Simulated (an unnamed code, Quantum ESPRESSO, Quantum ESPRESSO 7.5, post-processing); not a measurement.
# Gate doping of 2H-HfCl2, 1 layer

Wanted: induced charge and band edges of 2H-HfCl2, 1 layer beside a charged plate.

Calculated with Quantum ESPRESSO 7.5; plane-wave DFT, PBE, GBRV ultrasoft pseudopotentials (geometry by the unnamed code with PAW datasets; geometry under PBE).

Most raw output is cut from this account.

### 1. Starting point

The cell holds 3 atoms: 2 Cl and 1 Hf. Cell: a = 3.561 Å, b = 3.561 Å, c = 25.508 Å, α = 90.0°, β = 90.0°, γ = 120.0°. It derives from HfCl2. Vacuum lies along c.

Structure file:

```cif
data_structure
_symmetry_space_group_name_H-M 'P 1'
_symmetry_Int_Tables_number 1
_cell_length_a 3.5607
_cell_length_b 3.5607
_cell_length_c 25.5085
_cell_angle_alpha 90.000
_cell_angle_beta 90.000
_cell_angle_gamma 120.000
_cell_volume 280.08
loop_
_atom_site_label
_atom_site_type_symbol
_atom_site_fract_x
_atom_site_fract_y
_atom_site_fract_z
_atom_site_occupancy
Cl1 Cl 0.33333 0.66667 0.43123 1
Hf2 Hf 0.00000 0.00000 0.50000 1
Cl3 Cl 0.33333 0.66667 0.56877 1
```

This sheet is a model structure: its symmetry is held, and its stability is not tested here.

### 2. Relaxation with the unnamed code

A relaxation in the unnamed code fixes the structure of this slab for the runs on it.

input.yaml reads:

```yaml
crystal:
  lattice:
    - [3.5607, 0.0, 0.0]
    - [-1.78035, 3.0836566553, 0.0]
    - [0.0, 0.0, 25.5084534599]
  atoms:
    - { symbol: Cl, position: [0.3333333333, 0.6666666667, 0.4312295929] }
    - { symbol: Hf, position: [0.0, 0.0, 0.5] }
    - { symbol: Cl, position: [0.3333333333, 0.6666666667, 0.5687704071] }
kpoints:
  mp_grid: { grid: [12, 12, 1] }
hamiltonian:
  xc: pbe
scf:
  occupations: { method: fermi_dirac, width: 0.05 }
  convergence: { dr2_threshold: 1.0e-08 }
efield:
  axis: 3
  dipole_correction: true
  ramp_position: 0.97
  ramp_width: 0.04
relax:
  f_tol: 0.01
  cell: { fix: [c, alpha, beta] }
output:
  write_potential: true
  write_density: true
  volumetric_format: npy
```

On the command line:

```console
$ dft run input.yaml --threads 4 --pin off --max-ram 8192MiB --backend cpu --events-out ev --progress --plain --runs-dir out
```

Run time: 14 s. Hardware: 4 threads of Arm Neoverse V2, shared host; peak memory 0.56 GiB; 55 s of CPU time.

Relaxation path:

```
step  energy less that of the first step (eV)  largest force component (eV/Å)  pressure (GPa)  volume (Å³)
   1                                   0.0000                          0.7211           -2.22       280.08
   2                                  -0.2757                          0.5138            0.37       253.48
   3                                  -0.3067                          0.1700           -0.01       243.82
   4                                  -0.3143                          0.0204           -0.06       248.22
   5                                  -0.3145                          0.0032            0.01       247.66
  6*                                  -0.3138                          0.0034            0.01       247.66
```

Relaxation steps marked * repeat the geometry before them on a plane-wave basis chosen anew for their cell, so energy and pressure can jump there.

Forces are held to the 6 operations that the run works with; a distortion that breaks them can't arise in this run.

```
cell as run  before  after  change
      a (Å)   3.561  3.348  -6.0 %
      b (Å)   3.561  3.348  -6.0 %
```

The atoms that moved most (Å, along periodic axes as changes of fractional coordinates times the final cell, across vacuum about the mean position):

```
atom     dx     dy      dz  length
 Cl1  0.000  0.000   0.023   0.023
 Cl3  0.000  0.000  -0.023   0.023
```

The relaxed structure:

```xyz
3
Lattice="3.3483 0.0000 0.0000 -1.6741 2.8997 0.0000 0.0000 0.0000 25.5085" Properties=species:S:1:pos:R:3
Cl    0.0000    1.9331   11.0229
Hf    0.0000    0.0000   12.7542
Cl    0.0000    1.9331   14.4855
```

Read from the output:

| Item | Value |
| --- | --- |
| free energy | -17884.8948 eV |
| Fermi energy | 0.7099 eV |
| gap by band count | 1.055 eV |
| symmetry operations | 6 |
| dipole along the normal | -4.16e-5 e·Å |
| vacuum level at the upper face over a Fermi level inside the gap | 3.262 eV |
| vacuum level at the lower face over a Fermi level inside the gap | 3.261 eV |

### 3. Ground state: neutral sheet, no gate

The neutral sheet is the reference for densities and bands.

Level of this step: plane-wave DFT, PBE, GBRV ultrasoft pseudopotentials (Quantum ESPRESSO 7.5).

g0.in reads:

```
&control
  prefix = 'g0'
  outdir = './out'
  pseudo_dir = './pseudo'
  calculation = 'scf'
  tprnfor = .true.
  tefield = .true.
  dipfield = .true.
/
&system
  ibrav = 0
  nat = 3
  ntyp = 2
  ecutwfc = 40
  ecutrho = 200
  occupations = 'smearing'
  smearing = 'fd'
  degauss = 0.004
  edir = 3
  emaxpos = 0.215376
  eopreg = 0.01
  eamp = 0.0
  nbnd = 19
/
&electrons
  conv_thr = 1e-07
  mixing_beta = 0.4
  electron_maxstep = 120
  mixing_mode = 'local-TF'
/
ATOMIC_SPECIES
  Cl  35.4500  cl_pbe_v1.4.uspp.F.UPF
  Hf  178.4900  hf_pbe_v1.uspp.F.UPF
CELL_PARAMETERS angstrom
  3.34829912448499 0.00000000000000 -0.00000000000000
  -1.67414956224249 2.89971210127319 0.00000000000000
  -0.00000000000000 0.00000000000000 25.50845345990000
ATOMIC_POSITIONS crystal
  Cl  0.333333333333 0.666666666667 0.432127601363
  Hf  -0.000000000000 -0.000000000000 0.499999922446
  Cl  0.333333333333 0.666666666667 0.567872476191
K_POINTS automatic
  12 12 1 0 0 0
```

On the command line:

```console
$ OMP_NUM_THREADS=1 mpirun -n 4 pw.x -nk 4 -in g0.in > g0.out
```

Read from the output:

| Property | Result |
| --- | --- |
| free energy | -3073.3002 eV |
| Fermi energy | 0.2426 eV |
| dipole along the normal | 0 e·Å |
| valence top, on the run's zero | -0.2178 eV |
| conduction bottom, on the run's zero | 0.8353 eV |
| gap by band count | 1.053 eV |

The run needed 20 iterations to bring the estimated error under 1e-07 Ry.

### 4. Density by pp.x

The density shows how far the electrons spill into the vacuum.

g0.rho.in reads:

```
&inputpp
  prefix = 'g0'
  outdir = './out'
  filplot = 'g0.rho.dat'
  plot_num = 0
/
```

On the command line:

```console
$ OMP_NUM_THREADS=1 mpirun -n 4 pp.x -in g0.rho.in > g0.rho.out
```

This step gave:

| Quantity | Value |
| --- | --- |
| electrons by integration | 26.00 e |

The valence density, planar mean oscillates, so the rows of the table below give means over windows of 1 Å about each position, cut where the curve ends. Its maxima inside the range that stand out by 2 % of the span (Å: e/Å³): 11.3: 0.515, 12.6: 0.866, 12.9: 0.866, 14.2: 0.515. Its minima: 11.9: 0.346, 12.7: 0.838, 13.6: 0.346.

Mean over planes. Table of valence density, planar mean by z; means over each step:

z (Å), valence density, planar mean (e/Å³) and a bar:
```
        7      0.000 
        8      0.000 
        9      0.005 
       10      0.130 #####
       11      0.475 ###################
       12      0.512 #####################
       13      0.748 ##############################
       14      0.443 ##################
       15      0.336 #############
       16      0.028 #
       17      0.001 
       18      0.000
```

Valence density in the ca plane at fractional y = 0.667, with atoms of Cl within 0.2 Å of it. It is the smooth field of the valence electrons, not physical close to the nuclei.

Values in e/Å³, 5 rows by 16 columns, each cell a mean:
```
0.0 0.0 0.0 0.0 0.0 0.0 0.0 0.1 0.3 0.4 0.1 0.1 0.0 0.0 0.0 0.0
0.0 0.0 0.0 0.0 0.0 0.0 0.1 0.4 0.3 0.3 0.4 0.2 0.0 0.0 0.0 0.0
0.0 0.0 0.0 0.0 0.0 0.0 0.7 1.3 0.4 0.3 1.2 0.9 0.0 0.0 0.0 0.0
0.0 0.0 0.0 0.0 0.0 0.0 0.8 1.2 0.5 0.3 1.1 1.1 0.1 0.0 0.0 0.0
0.0 0.0 0.0 0.0 0.0 0.0 0.3 0.8 0.3 0.3 0.7 0.4 0.0 0.0 0.0 0.0
```
Columns run along c (16.0 Å, from fractional 0.15 to 0.78 of the cell), rows up along a (3.3 Å). Atoms in or near the plane, at fractional coordinates: Cl at (0.43, 0.33), Cl at (0.57, 0.33).

### 5. Electrostatic potential

The neutral sheet's potential is written as the reference.

g0.pot.in reads:

```
&inputpp
  prefix = 'g0'
  outdir = './out'
  filplot = 'g0.pot.dat'
  plot_num = 11
/
```

On the command line:

```console
$ OMP_NUM_THREADS=1 mpirun -n 4 pp.x -in g0.pot.in > g0.pot.out
```

### 6. Band structure: neutral sheet, no gate

A bands run reads the converged density and follows the path given under K_POINTS.

g0.bands.in, as its differences from the input of step 3:

```diff
@@ -1,7 +1,6 @@
 &control
-  prefix = 'g0'
+  prefix = 'g0.bands'
   outdir = './out'
   pseudo_dir = './pseudo'
-  calculation = 'scf'
-  tprnfor = .true.
+  calculation = 'bands'
   tefield = .true.
@@ -41,3 +40,7 @@
   Cl  0.333333333333 0.666666666667 0.567872476191
-K_POINTS automatic
-  12 12 1 0 0 0
+K_POINTS crystal_b
+4
+  0.0000000000 0.0000000000 0.0000000000 14
+  0.5000000000 0.0000000000 0.0000000000 14
+  0.3333333333 0.3333333333 0.0000000000 14
+  0.0000000000 0.0000000000 0.0000000000 1
```

On the command line:

```console
$ cp -r out/g0.save out/g0.bands.save
$ cp out/g0.xml out/g0.bands.xml
$ OMP_NUM_THREADS=1 mpirun -n 4 pw.x -nk 4 -in g0.bands.in > g0.bands.out
```

This step gave:

| Quantity | Value |
| --- | --- |
| valence top, on the run's zero | -0.2184 eV |
| conduction bottom, on the run's zero | 0.7786 eV |
| gap by band count | 0.9970 eV |

Band numbers count within the set of bands kept for display. The electronic bands at the labelled points (eV, zero at the highest filled level of the SCF mesh; v1 is the highest filled band, c1 the lowest empty one):

```
  point     v4     v3     v2     v1    c1    c2    c3    c4
      Γ  -4.70  -4.46  -4.46  -0.81  1.36  1.36  1.75  2.36
halfway  -5.33  -5.03  -4.75  -0.98  1.33  2.26  2.34  3.04
      M  -5.51  -5.49  -4.84  -1.27  2.46  2.86  3.41  4.27
halfway  -5.86  -5.59  -5.51  -0.71  2.65  2.81  3.52  3.54
      K  -6.32  -6.08  -5.60   0.00  2.43  2.55  3.00  4.25
halfway  -5.73  -5.04  -5.02  -0.86  1.14  2.58  2.93  2.97
      Γ  -4.70  -4.46  -4.46  -0.81  1.36  1.36  1.75  2.36
```

Along this path the valence top lies at K and the conduction bottom between K and Γ.

### 7. SCF with pw.x: charge -0.0439 e against a gate

gate = .true. adds a charged plate at zgate that balances tot_charge; a barrier (block_1 to block_2, block_height) keeps the electrons off it, and dipfield leaves the far side free of field. Negative tot_charge adds electrons. The total energies that the log prints beside a gate are not used here.

g1.in, as its differences from the input of step 3:

```diff
@@ -1,3 +1,3 @@
 &control
-  prefix = 'g0'
+  prefix = 'g1'
   outdir = './out'
@@ -8,2 +8,3 @@
   dipfield = .true.
+  gate = .true.
 /
@@ -22,2 +23,8 @@
   eamp = 0.0
+  zgate = 0.227376
+  block = .true.
+  block_1 = 0.14897
+  block_2 = 0.305781
+  block_height = 2.0
+  tot_charge = -0.0439
   nbnd = 19
@@ -29,2 +36,3 @@
   mixing_mode = 'local-TF'
+  startingpot = 'file'
 /
```

On the command line:

```console
$ cp -r out/g0.save out/g1.save
$ OMP_NUM_THREADS=1 mpirun -n 4 pw.x -nk 4 -in g1.in > g1.out
```

Numbers from this step:

* Fermi energy: 1.011 eV

The run needed 15 iterations to bring the estimated error under 1e-07 Ry.

### 8. Density by pp.x

g1.rho.in reads:

```
&inputpp
  prefix = 'g1'
  outdir = './out'
  filplot = 'g1.rho.dat'
  plot_num = 0
/
```

On the command line:

```console
$ OMP_NUM_THREADS=1 mpirun -n 4 pp.x -in g1.rho.in > g1.rho.out
```

Numbers from this step:

| Property | Result |
| --- | --- |
| electrons by integration | 26.04 e |

The density integrates to 26.044 electrons, as the 26.04 of the input ask.

### 9. Electrostatic potential

The potential should show the barrier, the kink at the plate, the step of the dipole correction and a flat far side.

g1.pot.in reads:

```
&inputpp
  prefix = 'g1'
  outdir = './out'
  filplot = 'g1.pot.dat'
  plot_num = 11
/
```

On the command line:

```console
$ OMP_NUM_THREADS=1 mpirun -n 4 pp.x -in g1.pot.in > g1.pot.out
```

Electrostatic potential energy of an electron, with the sawtooth; zero at the Fermi level. The potential energy, planar mean by z:

z (Å), potential energy, planar mean (eV) and a bar from the least value:
```
        0        2.9 ############
        1        2.9 ############
        2        2.9 ############
        3        2.9 ############
        4       23.4 ##########################
        5       30.1 ##############################
        6       26.5 ############################
        7       27.4 ############################
        8        1.0 ###########
        9        1.7 ############
       10        1.0 ###########
       11      -16.5 
       12       -6.9 ######
       13       -8.2 #####
       14       -8.5 #####
       15       -5.2 #######
       16        2.6 ############
       17        2.9 ############
       18        2.9 ############
       19        2.9 ############
       20        2.9 ############
       21        2.9 ############
       22        2.9 ############
       23        2.9 ############
       24        2.9 ############
       25        2.9 ############
```

### 10. Induced charge

Table of planar mean by z:

```
z (Å)  planar mean (e/Å³)
  5.0             -1.4e-7
  5.5             -3.7e-7
  6.0             -1.0e-6
  6.5             -3.0e-6
  7.0             -8.8e-6
  7.5             -1.9e-5
  8.0              3.6e-5
  8.5              2.2e-4
  9.0              6.6e-4
  9.5             0.00160
 10.0             0.00288
 10.5             0.00211
 11.0              9.0e-4
 11.5             -3.2e-4
 12.0             -6.4e-4
 12.5             0.00112
 13.0              7.0e-4
 13.5             -2.4e-4
 14.0             -6.9e-5
 14.5             -1.7e-5
 15.0             -9.3e-5
 15.5              2.7e-5
 16.0              6.9e-5
 16.5              5.3e-5
 17.0              3.0e-5
 17.5              1.5e-5
 18.0              7.2e-6
 18.5              3.4e-6
 19.0              1.6e-6
 19.5              7.4e-7
 20.0              3.5e-7
 20.5              1.7e-7
```

Table of running integral, electrons below z by z:

```
z (Å)  running integral, electrons below z (e/Å²)
  5.5                                     -2.0e-7
  6.0                                     -5.6e-7
  6.5                                     -1.6e-6
  7.0                                     -4.6e-6
  7.5                                     -1.2e-5
  8.0                                     -9.5e-6
  8.5                                      5.8e-5
  9.0                                      2.9e-4
  9.5                                      8.8e-4
 10.0                                     0.00208
 10.5                                     0.00342
 11.0                                     0.00405
 11.5                                     0.00415
 12.0                                     0.00376
 12.5                                     0.00397
 13.0                                     0.00459
 13.5                                     0.00455
 14.0                                     0.00448
 14.5                                     0.00448
 15.0                                     0.00443
 15.5                                     0.00442
 16.0                                     0.00445
 16.5                                     0.00448
 17.0                                     0.00450
 17.5                                     0.00451
 18.0                                     0.00452
 18.5                                     0.00452
 19.0                                     0.00452
 19.5                                     0.00452
 20.0                                     0.00452
 20.5                                     0.00452
 21.0                                     0.00452
 21.5                                     0.00452
 22.0                                     0.00452
 22.5                                     0.00452
 23.0                                     0.00452
 23.5                                     0.00452
 24.0                                     0.00452
 24.5                                     0.00452
 25.0                                     0.00452
```

### 11. Self-consistent run: charge 0.0439 e against a gate

g2.in, as its differences from the input of step 7:

```diff
@@ -1,3 +1,3 @@
 &control
-  prefix = 'g1'
+  prefix = 'g2'
   outdir = './out'
@@ -28,3 +28,3 @@
   block_height = 2.0
-  tot_charge = -0.0439
+  tot_charge = 0.0439
   nbnd = 19
```

On the command line:

```console
$ cp -r out/g1.save out/g2.save
$ OMP_NUM_THREADS=1 mpirun -n 4 pw.x -nk 4 -in g2.in > g2.out
```

Numbers from this step:

* Fermi energy: -0.7329 eV

### 12. Density by pp.x

g2.rho.in reads:

```
&inputpp
  prefix = 'g2'
  outdir = './out'
  filplot = 'g2.rho.dat'
  plot_num = 0
/
```

On the command line:

```console
$ OMP_NUM_THREADS=1 mpirun -n 4 pp.x -in g2.rho.in > g2.rho.out
```

Read from the output:

* electrons by integration: 25.96 e

### 13. Potential by pp.x

The vacuum level is read from the electrostatic potential (plot_num = 11), averaged over planes.

g2.pot.in reads:

```
&inputpp
  prefix = 'g2'
  outdir = './out'
  filplot = 'g2.pot.dat'
  plot_num = 11
/
```

On the command line:

```console
$ OMP_NUM_THREADS=1 mpirun -n 4 pp.x -in g2.pot.in > g2.pot.out
```

### 14. Band structure: charge 0.0439 e against a gate

g2.bands.in, as its differences from the input of step 6:

```diff
@@ -1,3 +1,3 @@
 &control
-  prefix = 'g0.bands'
+  prefix = 'g2.bands'
   outdir = './out'
@@ -7,2 +7,3 @@
   dipfield = .true.
+  gate = .true.
 /
@@ -21,2 +22,8 @@
   eamp = 0.0
+  zgate = 0.227376
+  block = .true.
+  block_1 = 0.14897
+  block_2 = 0.305781
+  block_height = 2.0
+  tot_charge = 0.0439
   nbnd = 19
```

On the command line:

```console
$ cp -r out/g2.save out/g2.bands.save
$ cp out/g2.xml out/g2.bands.xml
$ OMP_NUM_THREADS=1 mpirun -n 4 pw.x -nk 4 -in g2.bands.in > g2.bands.out
```

This step gave:

| Quantity | Value |
| --- | --- |
| valence top, on the run's zero | -0.5781 eV |
| conduction bottom, on the run's zero | 0.4756 eV |
| gap by band count | 1.054 eV |

Band numbers count within the set of bands kept for display. Electronic bands along the path, in eV, zero at the Fermi level; # counts the bands kept:

```
  point     #4     #5     #6     #7    #8    #9   #10   #11
      Γ  -4.50  -4.21  -4.21  -0.60  1.53  1.53  1.99  2.54
halfway  -5.08  -4.83  -4.50  -0.81  1.54  2.48  2.50  3.22
      M  -5.28  -5.25  -4.60  -1.10  2.67  3.09  3.60  4.42
halfway  -5.64  -5.35  -5.24  -0.54  2.86  3.00  3.70  3.76
      K  -6.10  -5.83  -5.33   0.15  2.64  2.73  3.20  4.43
halfway  -5.49  -4.85  -4.73  -0.70  1.35  2.81  3.11  3.15
      Γ  -4.50  -4.21  -4.21  -0.60  1.53  1.53  1.99  2.54
```

An edge by band count lies at the Fermi level or within reach of the smearing, so that band is partly filled.

Along this path the valence top lies at K and the conduction bottom between K and Γ.

### 15. Induced charge

Table of planar mean by z:

z (Å), planar mean (e/Å³) and a bar from the least value:
```
        5    0.00000 #########################
        6    0.00000 #########################
        7   -0.00001 #########################
        8   -0.00007 ########################
        9   -0.00052 ####################
       10   -0.00278 
       11   -0.00093 #################
       12    0.00059 ##############################
       13   -0.00089 #################
       14    0.00017 ##########################
       15    0.00003 #########################
       16    0.00000 #########################
       17    0.00000 #########################
       18    0.00000 #########################
```

Running integral, electrons below z against z:

```
z (Å)  running integral, electrons below z (e/Å²)
    5                                     -7.5e-8
    6                                     -5.6e-7
    7                                     -4.8e-6
    8                                     -4.2e-5
    9                                     -2.9e-4
   10                                    -0.00191
   11                                    -0.00399
   12                                    -0.00366
   13                                    -0.00461
   14                                    -0.00459
   15                                    -0.00453
   16                                    -0.00452
   17                                    -0.00452
   18                                    -0.00452
   19                                    -0.00452
   20                                    -0.00452
   21                                    -0.00452
   22                                    -0.00452
   23                                    -0.00452
   24                                    -0.00452
   25                                    -0.00452
```

[end of part 1 of 2]

[Logs are printed without paths, hosts, clocks, repeated set-up lines and the standing remarks that a program may print on its own settings, such as how far it seeks lower states.]

[Hosts, paths, dates, database ids (printed as entryN), source tags and the programs' standing remarks are cut or masked in the printed files.]

[Maps of the electrostatic potential energy from the unnamed code leave out the sawtooth potential of an applied field or a dipole correction, so their vacuum need not be flat; planar profiles and work functions include it.]
